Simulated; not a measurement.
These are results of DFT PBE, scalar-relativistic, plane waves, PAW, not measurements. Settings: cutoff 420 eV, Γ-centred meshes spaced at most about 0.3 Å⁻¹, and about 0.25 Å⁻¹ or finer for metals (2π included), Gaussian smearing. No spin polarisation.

These are static total energies at zero pressure.

Compare these two cells of Ti₅Si₂S, each relaxed at this level.

A.

```
Ti Si S
1.0
     4.40943    0.00000    0.00000
     0.00000    4.40943    0.00000
     0.00000    0.00000    6.24264
Ti Si S
5 2 1
Cartesian
  0.0000 2.2047 1.7319
  2.2047 0.0000 4.5108
  2.2047 0.0000 1.7319
  0.0000 2.2047 4.5108
  2.2047 2.2047 0.0000
  0.0000 0.0000 0.0000
  2.2047 2.2047 3.1213
  0.0000 0.0000 3.1213
```

B.

```
Ti Si S
1.0
    -4.86406    4.86406    2.55190
     4.86406   -4.86406    2.55190
     4.86406    4.86406   -2.55190
Ti Si S
10 4 2
Direct
  0.92448 0.78810 0.71259
  0.28810 0.42448 0.71259
  0.07552 0.21190 0.28741
  0.71190 0.57552 0.28741
  0.42448 0.71190 0.13638
  0.78810 0.07552 0.86362
  0.25000 0.75000 0.50000
  0.75000 0.25000 0.50000
  0.57552 0.28810 0.86362
  0.21190 0.92448 0.13638
  0.16279 0.66279 0.82559
  0.83721 0.33721 0.17441
  0.66279 0.83721 0.50000
  0.33721 0.16279 0.50000
  0.25000 0.25000 0.00000
  0.75000 0.75000 0.00000
```

Question: Which is lower in energy, and by how much?

Answer: B is lower, by 232 meV/atom. A has space group P4/mmm (No. 123), 15.2 Å³/atom and no gap on its mesh; B has space group I4/mcm (No. 140), 15.1 Å³/atom and no gap. Counting S or Si atoms around Ti (for each partner element, those within 1.25 times its shortest distance or 1.15 times the sum of covalent radii, where it is the nearest in units of that sum or under 1.3; a slash parts the counts of unlike sites), A has Ti 6 and B has Ti 4/6. Both come from invented guesses. The lowest form computed isn't among them: it has space group I4/mcm (No. 140), 15.0 Å³/atom and lies 74 meV/atom below the best shown.

Cells relaxed within their symmetry can be saddle points. Some candidate types were left out of the draw beforehand, so a known form may be missing.
